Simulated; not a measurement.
## Stack of 1T-SrClI under Bi2Te2Se quintuple layer, shifted by a third of the diagonal in a perpendicular field

Aim: how the stack of 1T-SrClI under Bi2Te2Se quintuple layer, shifted by a third of the diagonal screens a field along its normal, and what the field does to its bands. A positive field points along +c.

Program: an electronic-structure code. Level of theory: plane-wave DFT, PBE-D3(BJ), built-in PAW, in the first sound run; inputs show where later runs differ. Results are calculated unless marked as measured.

## (1) The structure

The cell holds 8 atoms: 1 I, 1 Sr, 1 Cl, 2 Te, 2 Bi and 1 Se. Cell: a = 4.308 Å, b = 4.308 Å, c = 59.157 Å, α = 90.0°, β = 90.0°, γ = 120.0°. Regions: layer 1: 1T-SrClI, 3 atoms (1 I, 1 Sr and 1 Cl); layer 2: Bi2Te2Se quintuple layer, 5 atoms (2 Te, 2 Bi and 1 Se). Vacuum lies along c.

## (2) Relaxation

The starting cell is a guess, so the in-plane lattice and the atoms are relaxed first, with the slab cut off from its images along the normal.

Input file input.yaml:

```yaml
crystal:
  lattice:
    - [4.3076075, 0.0, 0.0]
    - [-2.15380375, 3.7304975245, 0.0]
    - [0.0, 0.0, 59.1574781052]
  atoms:
    - { symbol: I, position: [0.6666666667, 0.3333333333, 0.3811859586] }
    - { symbol: Sr, position: [0.0, 0.0, 0.4173617225] }
    - { symbol: Cl, position: [0.3333333333, 0.6666666667, 0.4430120915] }
    - { symbol: Te, position: [0.6666666667, 0.3333333333, 0.4971049992] }
    - { symbol: Bi, position: [0.0, 0.0, 0.5249966547] }
    - { symbol: Se, position: [0.3333333333, 0.6666666667, 0.5579595203] }
    - { symbol: Bi, position: [0.6666666667, 0.3333333333, 0.5909223859] }
    - { symbol: Te, position: [0.0, 0.0, 0.6188140414] }
  periodic: [true, true, false]
kpoints:
  mp_grid: { grid: [12, 12, 1] }
hamiltonian:
  xc: pbe
  dispersion: d3bj
scf:
  occupations: { method: fermi_dirac, width: 0.05 }
  convergence: { dr2_threshold: 1.0e-09 }
relax:
  f_tol: 0.004
  max_steps: 90
  cell: {}
output:
  write_potential: true
  write_density: true
  volumetric_format: npy
```

Started as:

```console
dft run input.yaml --threads 4 --pin off --max-ram 12288MiB --backend cpu --events-out ev --progress --plain --runs-dir out
```

Numbers of over 12 decimals in the logs are rounded to 6 here.

The program printed:

```text
Warning: relax.cell: scf.convergence.dr2_threshold = 1e-9 eV is looser than the 1.38226015284e-10 eV advised for a relaxation that steers and ends on the stress (1e-10 eV for each atom of the cell: 8, times the square of relax.cell.stress_2d_tol = 0.05 N/m over 24.1 Å (the atoms' height at the walk's start and 5 Å past either face), 2.078e-2 GPa, over a crystal's default 0.05). What an SCF threshold leaves in a stress goes as its square root, and in the free energy as the threshold itself, and one threshold admits the most on a small cell: [figures from the program's tests cut] Set scf.convergence.dr2_threshold to 1.38226015284e-10 eV or tighter. [rest of the remark cut]
Engine: dft, aarch64-unknown-linux-gnu
Pseudopotentials: kind: paw
Pseudopotential: I, paw, valence charge 17, recommended cutoff 420 eV (normal), I.paw
Pseudopotential: Sr, paw, valence charge 10, recommended cutoff 420 eV (normal), Sr.paw
Pseudopotential: Cl, paw, valence charge 7, recommended cutoff 420 eV (normal), Cl.paw
Pseudopotential: Te, paw, valence charge 16, recommended cutoff 420 eV (normal), Te.paw
Pseudopotential: Bi, paw, valence charge 15, recommended cutoff 420 eV (normal), Bi.paw
Pseudopotential: Se, paw, valence charge 16, recommended cutoff 420 eV (normal), Se.paw
Functional definition: PBE
  parameter kappa = 0.804
  parameter beta = 0.066725
  exchange = pbe_x(kappa = kappa, mu = beta*pi^2/3)
  correlation = pbe_c(beta = beta)
Crystal: 8 atoms, lattice volume = 950.632 Å³
Basis set: ecut = 420 eV, 18479 PW (Γ), exchange–correlation on 60×60×800 points (8 copies of the dense FFT grid, shifted against one another)
Bands: 68, of which v1, the nominal top of the filled ones, is band 56 counted from 1 (55 counted from 0)
Symmetry: 6 space group operations
Space group: P3m1 (ITA 156), of the structure as read, at distance tolerance 9.8e-5 Å
k-points: 19 of 144 (time reversal used)
Non-local potential: I, projectors of the file, l = 0: 2, l = 1: 2, l = 2: 2, l = 3: 2
Non-local potential: Sr, projectors of the file, l = 0: 3, l = 1: 2, l = 2: 2
Non-local potential: Cl, projectors of the file, l = 0: 2, l = 1: 2, l = 2: 2
Non-local potential: Te, projectors of the file, l = 0: 2, l = 1: 2, l = 2: 2, l = 3: 2
Non-local potential: Bi, projectors of the file, l = 0: 2, l = 1: 2, l = 2: 2, l = 3: 2
Non-local potential: Se, projectors of the file, l = 0: 2, l = 1: 2, l = 2: 3, l = 3: 1
PAW form: soft (Blöchl's): semilocal exchange-correlation on the pseudo side does not see the compensation charge
PAW one-centre angular grid: I, 590 points (default); XC on 64 Gauss nodes
PAW one-centre angular grid: Sr, 110 points (default); XC on 64 Gauss nodes
PAW one-centre angular grid: Cl, 110 points (default); XC on 64 Gauss nodes
PAW one-centre angular grid: Te, 590 points (default); XC on 64 Gauss nodes
PAW one-centre angular grid: Bi, 590 points (default); XC on 64 Gauss nodes
PAW one-centre angular grid: Se, 590 points (default); XC on 64 Gauss nodes
Initial density: superposition of atomic densities (neutral atoms: chi_scale 0, normalization atom), corrected by the library's trained network
Initial wavefunctions: pseudopotential atomic-orbital guess
Functional: x = pbe(κ = 0.804, μ = 0.219515), c = pbe(β = 0.066725)
SCF iter   1: F=—  HF=-56368.617203 eV  |F-HF|=—  |Δ(HF+E_count)|=         —  Δρ=6.14e-4  dr2=2.03e-2  ethr=1.77e-3  ⟨swp⟩=19.9  Hψ=9372  notcnv=0  defer=26
preconditioner: auto → Resta (q_TF=auto, 1.910 Å⁻¹)  ε∞=1.8  [insulator: Δε(μ)=0.777 eV  Ē_g=8.540 eV  σ=0.050 eV  W_gap=1.00  n_scr=136 (ndim 8)  ℏωp=7.8 eV  f_vac=0.700  D(μ)=0.00/eV (n_scr^D=0)  ε∞_Penn≈1.8  vacuum switching on, ρ_ref=5.3e-3 e/Å³]
SCF iter   2: F=—  HF=-56368.629611 eV  |F-HF|=—  |Δ(HF+E_count)|=   1.24e-2  Δρ=8.00e-4  dr2=1.27e-1  ethr=1.82e-5  ⟨swp⟩=3.6  Hψ=3115  notcnv=0  defer=84
SCF iter   3: F=—  HF=-56368.623818 eV  |F-HF|=—  |Δ(HF+E_count)|=   5.79e-3  Δρ=3.97e-4  dr2=4.02e-2  ethr=1.82e-5  ⟨swp⟩=2.9  Hψ=1900  notcnv=0  defer=84
SCF iter   4: F=—  HF=-56368.621984 eV  |F-HF|=—  |Δ(HF+E_count)|=   1.83e-3  Δρ=2.08e-4  dr2=1.67e-3  ethr=1.82e-5  ⟨swp⟩=2.2  Hψ=1439  notcnv=0  defer=84
SCF iter   5: F=—  HF=-56368.622288 eV  |F-HF|=—  |Δ(HF+E_count)|=   3.04e-4  Δρ=1.12e-4  dr2=1.66e-4  ethr=1.49e-6  ⟨swp⟩=2.3  Hψ=1933  notcnv=0  defer=79
SCF iter   6: F=—  HF=-56368.622435 eV  |F-HF|=—  |Δ(HF+E_count)|=   1.48e-4  Δρ=5.45e-5  dr2=2.63e-5  ethr=1.48e-7  ⟨swp⟩=3.0  Hψ=1769  notcnv=0  defer=79
SCF iter   7: F=—  HF=-56368.622478 eV  |F-HF|=—  |Δ(HF+E_count)|=   4.22e-5  Δρ=1.69e-5  dr2=3.92e-6  ethr=2.35e-8  ⟨swp⟩=3.0  Hψ=2005  notcnv=0  defer=79
SCF iter   8: F=—  HF=-56368.621942 eV  |F-HF|=—  |Δ(HF+E_count)|=   5.36e-4  Δρ=4.91e-6  dr2=3.17e-7  ethr=3.50e-9  ⟨swp⟩=3.3  Hψ=2209  notcnv=0  defer=79
SCF iter   9: F=—  HF=-56368.621942 eV  |F-HF|=—  |Δ(HF+E_count)|=   4.62e-7  Δρ=1.98e-6  dr2=5.60e-8  ethr=2.83e-10  ⟨swp⟩=3.2  Hψ=2042  notcnv=0  defer=79
SCF iter  10: F=—  HF=-56368.621942 eV  |F-HF|=—  |Δ(HF+E_count)|=   9.80e-8  Δρ=6.18e-7  dr2=8.29e-9  ethr=5.00e-11  ⟨swp⟩=3.2  Hψ=2249  notcnv=0  defer=79
SCF iter  11: F=-56368.621942 eV  HF=-56368.621942 eV  |F-HF|=3.03e-9  |Δ(HF+E_count)|=   5.21e-9  Δρ=2.72e-7  dr2=9.31e-10  ethr=1.00e-12  ⟨swp⟩=10.8  Hψ=10577  notcnv=0
SCF 1 converged in 11 iterations: F = -56368.621942 eV  dr2 = 9.31e-10
  greatest PAW one-centre occupation: 1.000 electrons in one spin orbital (limit 2), on the Se atom at site 5 (counted from 0), in its partial waves of l = 2
relax step   1: F+E_penalty+E_count = -56368.62194246 eV  Δ(F+E_penalty+E_count) = +0.000e0 eV  max|allowed force component| = 1.108e0 eV/Å  Δτ_max = 0.0000 Å  P = +1.077 N/m  Ω = 950.632 Å³  fix = [c, alpha, beta]  reactions: c +0.000 N/m  (11 SCF iters, accepted)
Crystal: 8 atoms, lattice volume = 956.290 Å³
Basis set: ecut = 420 eV, 18623 PW (Γ), exchange–correlation on 60×60×800 points (8 copies of the dense FFT grid, shifted against one another)
Initial density: handed on by an earlier stage of this run
Initial wavefunctions: those handed on with the density
iter 1 solved again at ethr=7.91e-4 eV; its pass at ethr=3.10e-3 eV (dr2=8.86e-1 eV) is discarded
SCF iter   1: F=—  HF=-56368.773640 eV  |F-HF|=—  |Δ(HF+E_count)|=         —  Δρ=3.05e-3  dr2=8.91e-1  ethr=7.91e-4  ⟨swp⟩=3.2  Hψ=6739  notcnv=0
preconditioner: auto → Resta (q_TF=auto, 1.908 Å⁻¹)  ε∞=1.8  [insulator: Δε(μ)=0.993 eV  Ē_g=8.464 eV  σ=0.050 eV  W_gap=1.00  n_scr=136 (ndim 8)  ℏωp=7.8 eV  f_vac=0.701  D(μ)=0.00/eV (n_scr^D=0)  ε∞_Penn≈1.8  vacuum switching on, ρ_ref=5.2e-3 e/Å³]
[...]
relax step   3: F+E_penalty+E_count = -56368.78962182 eV  Δ(F+E_penalty+E_count) = -1.287e-1 eV  max|allowed force component| = 4.740e-2 eV/Å  Δτ_max = 0.1759 Å  P = +0.011 N/m  Ω = 967.830 Å³  energy of the carried Pulay correction = -5.615e-4 eV  fix = [c, alpha, beta]  reactions: c +0.000 N/m  (13 SCF iters, accepted)
[...]
relax step   4: F+E_penalty+E_count = -56368.78983124 eV  Δ(F+E_penalty+E_count) = -2.094e-4 eV  max|allowed force component| = 6.674e-2 eV/Å  Δτ_max = 0.1268 Å  P = +0.075 N/m  Ω = 966.929 Å³  energy of the carried Pulay correction = -5.324e-4 eV  fix = [c, alpha, beta]  reactions: c +0.000 N/m  (12 SCF iters, accepted)
[...]
relax step   5: F+E_penalty+E_count = -56368.79194744 eV  Δ(F+E_penalty+E_count) = -2.116e-3 eV  max|allowed force component| = 8.627e-3 eV/Å  Δτ_max = 0.0593 Å  P = +0.043 N/m  Ω = 969.054 Å³  energy of the carried Pulay correction = -6.011e-4 eV  fix = [c, alpha, beta]  reactions: c +0.000 N/m  (11 SCF iters, accepted)
[...]
relax step   6: F+E_penalty+E_count = -56368.79198075 eV  Δ(F+E_penalty+E_count) = -3.330e-5 eV  max|allowed force component| = 1.467e-3 eV/Å  Δτ_max = 0.0080 Å  P = +0.020 N/m  Ω = 969.424 Å³  energy of the carried Pulay correction = -6.130e-4 eV  fix = [c, alpha, beta]  reactions: c +0.000 N/m  (9 SCF iters, accepted)
Initial wavefunctions: pseudopotential atomic-orbital guess (no wavefunctions were taken with the density)
iter 1 solved again at ethr=5.44e-6 eV; its pass at ethr=3.10e-3 eV (dr2=6.10e-3 eV) is discarded
SCF iter   1: F=—  HF=-56368.778967 eV  |F-HF|=—  |Δ(HF+E_count)|=         —  Δρ=1.58e-4  dr2=6.17e-6  ethr=5.44e-6  ⟨swp⟩=4.9  Hψ=12863  notcnv=0  defer=1
eigensolver tolerance schedule: the retry pair's looser diagonalisation over-reported the residual by 986.63 of it (diagonalisation noise at an unbounded share of the residual, at the tolerance the schedule requests for it); recorded, not acted on — ethr = c·dr2/N_el stays at c = 1.0e-1
preconditioner: auto → Resta (q_TF=auto, 1.904 Å⁻¹)  ε∞=1.8  [insulator: Δε(μ)=0.809 eV  Ē_g=8.568 eV  σ=0.050 eV  W_gap=1.00  n_scr=136 (ndim 8)  ℏωp=7.7 eV  f_vac=0.708  D(μ)=0.00/eV (n_scr^D=0)  ε∞_Penn≈1.8  vacuum switching on, ρ_ref=5.3e-3 e/Å³]
SCF iter   2: F=—  HF=-56368.788063 eV  |F-HF|=—  |Δ(HF+E_count)|=   9.10e-3  Δρ=7.91e-5  dr2=5.26e-6  ethr=5.51e-9  ⟨swp⟩=5.2  Hψ=4253  notcnv=0  defer=2
SCF iter   3: F=—  HF=-56368.791475 eV  |F-HF|=—  |Δ(HF+E_count)|=   3.41e-3  Δρ=3.63e-5  dr2=1.03e-4  ethr=4.70e-9  ⟨swp⟩=3.7  Hψ=2337  notcnv=0  defer=3  recentre
SCF iter   4: F=—  HF=-56368.792093 eV  |F-HF|=—  |Δ(HF+E_count)|=   6.19e-4  Δρ=1.86e-5  dr2=1.81e-6  ethr=4.70e-9  ⟨swp⟩=2.3  Hψ=1608  notcnv=0  defer=3
SCF iter   5: F=—  HF=-56368.792545 eV  |F-HF|=—  |Δ(HF+E_count)|=   4.52e-4  Δρ=3.41e-6  dr2=1.62e-7  ethr=1.62e-9  ⟨swp⟩=2.7  Hψ=1717  notcnv=0  defer=3
SCF iter   6: F=—  HF=-56368.792570 eV  |F-HF|=—  |Δ(HF+E_count)|=   2.56e-5  Δρ=1.50e-6  dr2=2.75e-8  ethr=1.45e-10  ⟨swp⟩=2.6  Hψ=1799  notcnv=0  defer=3
SCF iter   7: F=—  HF=-56368.792577 eV  |F-HF|=—  |Δ(HF+E_count)|=   6.29e-6  Δρ=6.27e-7  dr2=4.39e-9  ethr=2.46e-11  ⟨swp⟩=2.4  Hψ=1753  notcnv=0  defer=3
SCF iter   8: F=-56368.792578 eV  HF=-56368.792578 eV  |F-HF|=3.89e-8  |Δ(HF+E_count)|=   1.81e-6  Δρ=1.71e-7  dr2=5.94e-10  ethr=1.00e-12  ⟨swp⟩=19.6  Hψ=11704  notcnv=0
SCF 7 converged in 8 iterations: F = -56368.792578 eV  dr2 = 5.94e-10
relax step   7: F+E_penalty+E_count = -56368.79257843 eV  Δ(F+E_penalty+E_count) = -5.977e-4 eV  max|allowed force component| = 1.427e-3 eV/Å  Δτ_max = 0.0000 Å  P = +0.018 N/m  Ω = 969.424 Å³  fix = [c, alpha, beta]  reactions: c +0.000 N/m  stress off target by 1.81e-2 N/m on what of the cell is left free  SCF on the basis re-selected at this cell (its energy is not comparable with the rows above)  (8 SCF iters)
basis re-selected at this cell: Δ(F+E_penalty+E_count) = -5.977e-4 eV, ΔP = -0.002 N/m vs the last step (what re-selecting the basis moved, of the pressure what is left beyond the Pulay correction that the steps carried, after the strain that the cell walked since its last selection, with what the two solves' SCF thresholds leave and, on support functions, any second-order correction that the steps lacked; it is no m [...]
WARN: The output density's exchange-correlation potential varies sharply where the density is thin. Do not read a vacuum level from v_tot or v_xc, or from such a field of the output density. On a cell that repeats whose density bears no net charge and no dipole along the vacuum's axis use v_es (v_loc + v_h of the components); under efield.dipole_correction with no amplitude use v_es + v_field, which holds any externa [...]
SCF converged after 8 iterations
Free energy (F): -56368.792578 eV
Harris-Foulkes:  -56368.792578 eV  (|F-HF|=3.89e-8)
Internal energy: -56368.792557 eV  (E = F + TS)
E sigma→0 (E₀):  -56368.792568 eV
Entropy (-TS):   -0.000021 eV (-0.003 meV/atom)
Fermi energy:    -5.282722 eV
--- Per-component energies (eV) ---
  E_band       = -3106.232100
  E_kinetic    = 1677.569397
  E_local      = -670384.784020  (includes V_loc(G=0)·N_el)
  E_nonlocal   = 46.991486
  E_hartree    = 334065.521496
  E_xc         = -1065.573046
  E_vxc        = -1009.252544  (∫ρ·V_xc dr)
  E_paw        = -40732.222653  (= ΣΔE_a)
  E_vpaw       = -1567.790653  (= ΣTr[D̂ρ^β])
  E_aug_tail   = -0.001710  (compensation charges beyond the density's cutoff)
  E_ewald      = 320026.191597
  E_disp       = -2.485103  (pairwise vdW)
  E_smearing   = -0.000021  (= −TS)
  E_closure    = -0.000000  (closes the sum)
  Σ components = -56368.792578   (vs F -56368.792578, Δ=0.00e0)
--- Forces (eV/Å), atoms counted from 1 ---
  atom   1  I      0.00000000     0.00000000    -0.00049631
  atom   2  Sr     0.00000000    -0.00000000     0.00049314
  atom   3  Cl     0.00000000    -0.00000000     0.00076018
  atom   4  Te     0.00000000     0.00000000    -0.00142693
  atom   5  Bi     0.00000000     0.00000000     0.00014657
  atom   6  Se     0.00000000     0.00000000     0.00008871
  atom   7  Bi    -0.00000000    -0.00000000    -0.00053745
  atom   8  Te     0.00000000    -0.00000000     0.00097567
  max |Σ_I F_I| component: 3.57e-6 eV/Å
--- 2D stress c σ (N/m, compression-positive) ---
        0.018149       0.000000      -0.000000
       -0.000000       0.018149       0.000000
       -0.000000       0.000000       0.000000
  P = ½ c Tr σ = 0.0181 N/m
--- Band table (eV; the first three rows and the last of 19) ---
  k-point 0: bands = [... 52 lower, -6.4502, -6.1352, -6.1352, -6.1156, -4.9613, -4.0170, -4.0170, -3.3552, ... 8 higher]
  k-point 1: bands = [... 52 lower, -6.5135, -6.2151, -6.1382, -5.7938, -4.5533, -4.0504, -3.8991, -3.1532, ... 8 higher]
  k-point 2: bands = [... 52 lower, -6.6156, -6.1508, -6.1463, -5.8594, -4.2781, -3.6292, -3.4693, -3.0253, ... 8 higher]
  k-point 18: bands = [... 52 lower, -7.3869, -6.8313, -6.0772, -6.0727, -3.6251, -2.7348, -2.7261, -1.8013, ... 8 higher]
  the weakly bound empty levels are not read free of the cell's end (no_gap_told)
--- Relaxed structure (6 steps of the walk, 6 accepted, 1 SCFs on fresh bases) ---
  F+E_penalty+E_count = -56368.79257843 eV   max|allowed force component| = 1.427e-3 eV/Å   (the final SCF, on the basis selected at the relaxed cell)
  cell:  # Å, volume = 969.4236 Å³
    - [4.349974, 0.0, 0]
    - [-2.174987, 3.767188, 0]
    - [0, 0, 59.1574781052]
  atoms:
    - { symbol: I, position: [0.666667, 0.333333, 0.387029] }
    - { symbol: Sr, position: [2.4138502103621167e-17, -9.251858538489118e-17, 0.421219] }
    - { symbol: Cl, position: [0.333333, 0.666667, 0.444962] }
    - { symbol: Te, position: [0.666667, 0.333333, 0.495536] }
    - { symbol: Bi, position: [1.7199261880824245e-17, -9.251858538489118e-17, 0.524913] }
    - { symbol: Se, position: [0.333333, 0.666667, 0.555605] }
    - { symbol: Bi, position: [0.666667, 0.333333, 0.586304] }
    - { symbol: Te, position: [1.2022563850783886e-17, -9.251858538489118e-17, 0.615790] }
```

Run time: 4.3 min. Hardware: 4 threads of Arm Neoverse V2, shared host; peak memory 2.3 GiB; 17 min of CPU time.

Step by step:

```
step  energy less that of the first step (eV)  largest force component (eV/Å)  volume (Å³)
   1                                   0.0000                          1.1080       950.63
   2                                  -0.0390                          0.9845       956.29
   3                                  -0.1677                          0.0474       967.83
   4                                  -0.1679                          0.0667       966.93
   5                                  -0.1700                          0.0086       969.05
   6                                  -0.1700                          0.0015       969.42
  7*                                  -0.1706                          0.0014       969.42
```

Relaxation steps marked * repeat the geometry before them on a plane-wave basis chosen anew for their cell, so energy and pressure can jump there.

The run keeps the 6 symmetry operations that it works with, so distortions that break them were not tested.

```csv
cell as run,before,after,change
a (Å),4.308,4.350,+1.0 %
b (Å),4.308,4.350,+1.0 %
```

The atoms that moved most (Å, along periodic axes as changes of fractional coordinates times the final cell, across vacuum about the mean position):

```csv
atom,dx,dy,dz,length
I1,0.000,0.000,0.346,0.346
Bi7,0.000,0.000,-0.273,0.273
Sr2,0.000,0.000,0.228,0.228
Te8,0.000,0.000,-0.179,0.179
Se6,0.000,0.000,-0.139,0.139
Cl3,0.000,0.000,0.115,0.115
Te4,0.000,0.000,-0.093,0.093
```

The lattice constant a goes from 4.308 to 4.350 Å.

(Part 1 of 3 ends here.)

[Logs are printed without paths, hosts, clocks, repeated set-up lines and the standing remarks that a program may print on its own settings, such as how far it seeks lower states.]

[Hosts, paths, dates, database ids (printed as entryN), source tags and the programs' standing remarks are cut or masked in the printed files.]

[Maps of the electrostatic potential energy from the program leave out the sawtooth potential of an applied field or a dipole correction, so their vacuum need not be flat; planar profiles and work functions include it.]
